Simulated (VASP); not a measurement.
# SnO in VASP: work function with LDA

Aim: the work function of SnO with LDA.

Everything below comes from runs of VASP 6.6.1. Logs are shortened: lines on timing, memory, paths and dates and some standing lists are left out, and cuts for length are marked.

## (1) Starting point

The cell holds a slab with vacuum, 12 atoms: a = 3.724 Å, b = 3.724 Å, c = 25.726 Å, α = 90.00°, β = 90.00°, γ = 90.00°.

The cell was built by a generator and needn't be a form met in nature.

## (2) Work function, LDA

INCAR

```
SYSTEM = SnO
PREC = Accurate
ENCUT = 520
EDIFF = 1E-7
ISMEAR = 0
SIGMA = 0.03
LREAL = .False.
LASPH = .True.
NELM = 80
ALGO = Normal
ISIF = 2
LWAVE = .False.
LCHARG = .True.
LDIPOL = .True.
IDIPOL = 3
DIPOL = 0.5 0.5 0.500
GGA = CA
LVHAR = .True.
LVACPOTAV = .True.
KPAR = 4
```

KPOINTS

```
Automatic mesh
0
Gamma
  7 7 1
  0 0 0
```

POSCAR

```
SnO                                     
1.0
    3.7243864000      0.0000000000      0.0000000000
    0.0000000000      3.7243864000      0.0000000000
    0.0000000000      0.0000000000     25.7263285900
  Sn              O             
     6     6
Direct
     0.2500000000000000    0.2500000000000000    0.2701082674918129
     0.7500000000000000    0.7500000000000000    0.3612028846500454
     0.2500000000000000    0.2500000000000000    0.4547005072437688
     0.7500000000000000    0.7500000000000000    0.5452994927562311
     0.2500000000000000    0.2500000000000000    0.6387971153499545
     0.7500000000000000    0.7500000000000000    0.7298917325081872
     0.2500000000000000    0.7500000000000000    0.3156930996669099
     0.7500000000000000    0.2500000000000000    0.3156930996669099
     0.2500000000000000    0.7500000000000000    0.5000000000000000
     0.7500000000000000    0.2500000000000000    0.5000000000000000
     0.2500000000000000    0.7500000000000000    0.6843069003330901
     0.7500000000000000    0.2500000000000000    0.6843069003330901
```

Potentials or basis: VASP PAW LDA potentials, release 64 (Sn_d, O).

On the command line:

```bash
$ cat potpaw_LDA.64/Sn_d/POTCAR potpaw_LDA.64/O/POTCAR > POTCAR
$ mpirun -np 4 vasp_std > vasp.out
```

OUTCAR:

```text
SYSTEM = SnO
   PREC = Accurate
   ENCUT = 520
   EDIFF = 1E-7
   ISMEAR = 0
   LREAL = .False.
   LASPH = .True.
   NELM = 80
   ISIF = 2
   GGA = CA

 ion  position               nearest neighbor table
   1  0.250  0.250  0.270-   7 2.20   8 2.20   7 2.20   8 2.20   2 3.53   2 3.53   2 3.53   2 3.53

   2  0.750  0.750  0.361-   7 2.20   8 2.20   8 2.20   7 2.20   1 3.53   1 3.53   1 3.53   1 3.53
                             3 3.57   3 3.57   3 3.57   3 3.57
   3  0.250  0.250  0.455-   9 2.20  10 2.20   9 2.20  10 2.20   4 3.52   4 3.52   4 3.52   4 3.52
                             2 3.57   2 3.57   2 3.57   2 3.57
   4  0.750  0.750  0.545-   9 2.20  10 2.20  10 2.20   9 2.20   3 3.52   3 3.52   3 3.52   3 3.52
                             5 3.57   5 3.57   5 3.57   5 3.57
   5  0.250  0.250  0.639-  11 2.20  12 2.20  11 2.20  12 2.20   6 3.53   6 3.53   6 3.53   6 3.53
                             4 3.57   4 3.57   4 3.57   4 3.57
   6  0.750  0.750  0.730-  11 2.20  12 2.20  12 2.20  11 2.20   5 3.53   5 3.53   5 3.53   5 3.53

   7  0.250  0.750  0.316-   2 2.20   2 2.20   1 2.20   1 2.20
   8  0.750  0.250  0.316-   2 2.20   2 2.20   1 2.20   1 2.20
   9  0.250  0.750  0.500-   3 2.20   4 2.20   3 2.20   4 2.20
  10  0.750  0.250  0.500-   3 2.20   4 2.20   4 2.20   3 2.20
  11  0.250  0.750  0.684-   5 2.20   5 2.20   6 2.20   6 2.20
  12  0.750  0.250  0.684-   5 2.20   5 2.20   6 2.20   6 2.20

  LATTYP: Found a simple tetragonal cell.
 ALAT       =     3.7243864000
 C/A-ratio  =     6.9075347794

  Lattice vectors:

 A1 = (   3.7243864000,   0.0000000000,   0.0000000000)
 A2 = (   0.0000000000,   3.7243864000,   0.0000000000)
 A3 = (   0.0000000000,   0.0000000000,  25.7263285900)

Analysis of symmetry for initial positions (statically):
=====================================================================
 Subroutine PRICEL returns:
 Original cell was already a primitive cell.

 Routine SETGRP: Setting up the symmetry group for a
 simple tetragonal supercell.

 Subroutine GETGRP returns: Found 16 space group operations
 (whereof  4 operations were pure point group operations)
 out of a pool of 16 trial point group operations.

The static configuration has the point symmetry C_2h.
 The point group associated with its full space group is D_4h.

Analysis of symmetry for dynamics (positions and initial velocities):
=====================================================================
 Subroutine PRICEL returns:
 Original cell was already a primitive cell.

 Routine SETGRP: Setting up the symmetry group for a
 simple tetragonal supercell.

 Subroutine GETGRP returns: Found 16 space group operations
 (whereof  4 operations were pure point group operations)
 out of a pool of 16 trial point group operations.

The dynamic configuration has the point symmetry C_2h.
 The point group associated with its full space group is D_4h.

 Subroutine INISYM returns: Found 16 space group operations
 (whereof  4 operations are pure point group operations),
 and found     1 'primitive' translations

----------------------------------------------------------------------------------------

                                     Primitive cell

  volume of cell :     356.8513

  direct lattice vectors                    reciprocal lattice vectors
     3.724386400  0.000000000  0.000000000     0.268500605  0.000000000  0.000000000
     0.000000000  3.724386400  0.000000000     0.000000000  0.268500605  0.000000000
     0.000000000  0.000000000 25.726328590     0.000000000  0.000000000  0.038870684

  length of vectors
     3.724386400  3.724386400 25.726328590     0.268500605  0.268500605  0.038870684

  position of ions in fractional coordinates (direct lattice)
     0.250000000  0.250000000  0.270108267
     0.750000000  0.750000000  0.361202885
     0.250000000  0.250000000  0.454700507
     0.750000000  0.750000000  0.545299493
     0.250000000  0.250000000  0.638797115
     0.750000000  0.750000000  0.729891733
     0.250000000  0.750000000  0.315693100
     0.750000000  0.250000000  0.315693100
     0.250000000  0.750000000  0.500000000
     0.750000000  0.250000000  0.500000000
     0.250000000  0.750000000  0.684306900
     0.750000000  0.250000000  0.684306900

[... 29 lines left out ...]

  Length of vectors
     0.038357229  0.038357229  0.038870684

  Shift w.r.t. Gamma in fractional coordinates (k-lattice)
     0.000000000  0.000000000  0.000000000

 Subroutine IBZKPT returns following result:
 ===========================================

 Found     10 irreducible k-points:

 Following reciprocal coordinates:
            Coordinates               Weight
  0.000000  0.000000  0.000000      1.000000
  0.142857  0.000000  0.000000      4.000000
  0.285714  0.000000  0.000000      4.000000
  0.428571  0.000000  0.000000      4.000000
  0.142857  0.142857  0.000000      4.000000
  0.285714  0.142857  0.000000      8.000000
  0.428571  0.142857  0.000000      8.000000
  0.285714  0.285714  0.000000      4.000000
  0.428571  0.285714  0.000000      8.000000
  0.428571  0.428571  0.000000      4.000000
   k-points           NKPTS =     10   k-points in BZ     NKDIM =     10   number of bands    NBANDS=     72
   number of dos      NEDOS =    301   number of ions     NIONS =     12
   total plane-waves  NPLWV = 150528
   dimension x,y,z NGX =    28 NGY =   28 NGZ =  192
   dimension x,y,z NGXF=    56 NGYF=   56 NGZF=  384
   ions per type =               6   6
   NGX,Y,Z   is equivalent  to a cutoff of  12.50, 12.50, 12.41 a.u.
   NGXF,Y,Z  is equivalent  to a cutoff of  25.00, 25.00, 24.81 a.u.
 SYSTEM =  SnO
   PREC   = accura    normal or accurate (medium, high low for compatibility)
   ISTART =      0    job   : 0-new  1-cont  2-samecut
   ICHARG =      2    charge: 1-file 2-atom 10-const
   ISPIN  =      1    spin polarized calculation?
   LNONCOLLINEAR =      F non collinear calculations
   LSORBIT =      F    spin-orbit coupling
   LASPH  =      T    aspherical Exc in radial PAW
   ENCUT  =  520.0 eV  38.22 Ry    6.18 a.u.   6.92  6.92 47.83*2*pi/ulx,y,z
   NELM   =     80;   NELMIN=  2; NELMDL= -5     # of ELM steps
   EDIFF  = 0.1E-06   stopping-criterion for ELM
   LREAL  =      F    real-space projection
   EDIFFG = 0.1E-05   stopping-criterion for IOM
   NSW    =      0    number of steps for IOM
   IBRION =     -1    ionic relax: 0-MD 1-quasi-New 2-CG
   NFREE  =      0    steps in history (QN), initial steepest desc. (CG)
   ISIF   =      2    stress and relaxation
   ISYM   =      2    0-nonsym 1-usesym 2-fastsym
   POTIM  = 0.5000    time-step for ionic-motion
   TEBEG  =    0.0;   TEEND  =   0.0 temperature during run
   PSTRESS=    0.0 pullay stress
   NELECT =     120.0000    total number of electrons
   NUPDOWN=      -1.0000    fix difference up-down
   EMIN   =  10.00;   EMAX   =-10.00  energy-range for DOS
   EFERMI =   0.00;   METHOD = LEGACY
   ISMEAR =     0;   SIGMA  =   0.03  broadening in eV -4-tet -1-fermi 0-gaus
   EFERMI_NEDOS =   21; number of points for ismear=-14 and -15
   IALGO  =     38    algorithm
   IMIX   =      4    mixing-type and parameters
     AMIX     =   0.40;   BMIX     =  1.00
     AMIX_MAG =   1.60;   BMIX_MAG =  1.00
  volume/ion in A,a.u.               =      29.74       200.68
  Fermi-wavevector in a.u.,A,eV,Ry     =   1.138430  2.151320 17.633447  1.296022
  Thomas-Fermi vector in A             =   2.275134
   LORBIT       =      0    0 simple, 1 ext, 2 COOP (PROOUT), +10 PAW based schemes
   GGA     = CA    functional components
   LHFCALC =     F    Hartree Fock is set to
   AEXX    =    0.0000 exact exchange contribution
   IVDW    =     0    specifies the selected vdW correction
   LEPSILON=     F    determine dielectric tensor
   LRPA    =     F    only Hartree local field effects (RPA)
 non-spin polarized calculation
 Gauss-broadening in eV      SIGMA  =   0.03
  energy-cutoff  :      520.00
  volume of cell :      356.85
 maximum number of plane-waves:      9640
 NGX is ok and might be reduce to    28
   NGX = 13   NGY = 13   NGZ = 95

 dipolmoment           0.000000      0.000000     -0.000000 electrons x Angstroem

 number of electron     119.9999996 magnetization

 dipolmoment           0.000000      0.000000      0.000000 electrons x Angstroem

 Free energy of the ion-electron system (eV)
  ---------------------------------------------------
  ext. energy  EPLUGINS =         0.00000000
  ---------------------------------------------------
  free energy    TOTEN  =       -76.72218551 eV

  energy without entropy =      -76.72218551  energy(sigma->0) =      -76.72218551

 E-fermi :   2.3924     XC(G=0):  -6.6774

 val. band max:        2.2641576895   @ k =   0.0000   0.0000   0.0000
 cond. band min:       2.6556350588   @ k =   0.4286   0.4286   0.0000
 fundamental gap:      0.3914773694
 Fermi energy:         2.3923567905

 k-point     1 :       0.0000    0.0000    0.0000
  band No.  band energies     occupation
      1     -19.7024      2.00000
      2     -19.6733      2.00000
      3     -19.6698      2.00000
      4     -19.2461      2.00000
      5     -19.2242      2.00000
      6     -19.2204      2.00000
[... 739 lines left out ...]
     71       7.0996      0.00000
     72       7.6292      0.00000

------------------------ aborting loop because EDIFF is reached ----------------------------------------

  FORCE on cell =-STRESS in cart. coord.  units (eV):
  Direction    XX          YY          ZZ          XY          YZ          ZX
  --------------------------------------------------------------------------------------
  -------------------------------------------------------------------------------------
  Total        2.1382107      2.1382107     -0.4255462      0.0000000      0.0000000     -0.0000000
  in kB        9.6000567      9.6000567     -1.9106011      0.0000000      0.0000000     -0.0000000
  external PRESSURE =       5.7631708 kB  Pullay stress =       0.0000000 kB

 VOLUME and BASIS-vectors are now :
 -----------------------------------------------------------------------------
  energy-cutoff  :      520.00
  volume of cell :      356.85
      direct lattice vectors                 reciprocal lattice vectors
     3.724386400  0.000000000  0.000000000     0.268500605  0.000000000  0.000000000
     0.000000000  3.724386400  0.000000000     0.000000000  0.268500605  0.000000000
     0.000000000  0.000000000 25.726328590     0.000000000  0.000000000  0.038870684

 POSITION                                       TOTAL-FORCE (eV/Angst)
 -----------------------------------------------------------------------------------
      0.93110      0.93110      6.94889         0.000000      0.000000      0.003981
      2.79329      2.79329      9.29242        -0.000000      0.000000      0.004203
      0.93110      0.93110     11.69777        -0.000000     -0.000000      0.001672
      2.79329      2.79329     14.02855         0.000000     -0.000000     -0.001672
      0.93110      0.93110     16.43390         0.000000     -0.000000     -0.004203
      2.79329      2.79329     18.77743        -0.000000      0.000000     -0.003981
      0.93110      2.79329      8.12162        -0.000000     -0.000000      0.009140
      2.79329      0.93110      8.12162         0.000000      0.000000      0.009140
      0.93110      2.79329     12.86316         0.000000      0.000000      0.000000
      2.79329      0.93110     12.86316         0.000000      0.000000      0.000000
      0.93110      2.79329     17.60470        -0.000000      0.000000     -0.009140
      2.79329      0.93110     17.60470         0.000000     -0.000000     -0.009140
 -----------------------------------------------------------------------------------
    total drift:                                0.000000      0.000000      0.000000

  FREE ENERGIE OF THE ION-ELECTRON SYSTEM (eV)
  ---------------------------------------------------
  free  energy   TOTEN  =       -76.7221855114 eV

  energy  without entropy=      -76.7221855114  energy(sigma->0) =      -76.72218551

 vacuum level on the upper side and lower side of the slab         6.700         6.700
```

Wall time 94 s (4 MPI ranks of Intel Xeon 6975P-C (Granite Rapids), shared host); peak memory 0.4 GiB.

Results:

```
Free energy                            : -76.7222 eV
Largest force                          : 0.009 eV/Å
Band gap on the k mesh                 : 0.39 eV, indirect (least direct gap 1.79 eV)
Ionisation potential of the upper face : 4.44 eV
```

Forces on the atoms (eV/Å):
```
Sn   0.000  0.000  0.004
Sn   0.000  0.000  0.004
Sn   0.000  0.000  0.002
Sn   0.000  0.000 -0.002
Sn   0.000  0.000 -0.004
Sn   0.000  0.000 -0.004
O    0.000  0.000  0.009
O    0.000  0.000  0.009
O    0.000  0.000  0.000
O    0.000  0.000  0.000
O    0.000  0.000 -0.009
O    0.000  0.000 -0.009
```

Levels at points of the mesh, in eV from the valence-band top:
| k point | band 56 | band 57 | band 58 | band 59 | band 60 | band 61 | band 62 | band 63 | band 64 | band 65 |
| --- | --- | --- | --- | --- | --- | --- | --- | --- | --- | --- |
| (0.00, 0.00, 0.00) | -3.17 | -3.17 | -2.02 | -0.83 | 0.00 | 1.79 | 1.83 | 1.90 | 2.28 | 3.02 |

Caveat: spin-orbit coupling is left out, which moves the levels of the heavy elements. As with any semilocal functional, this LDA gap is likely too small.
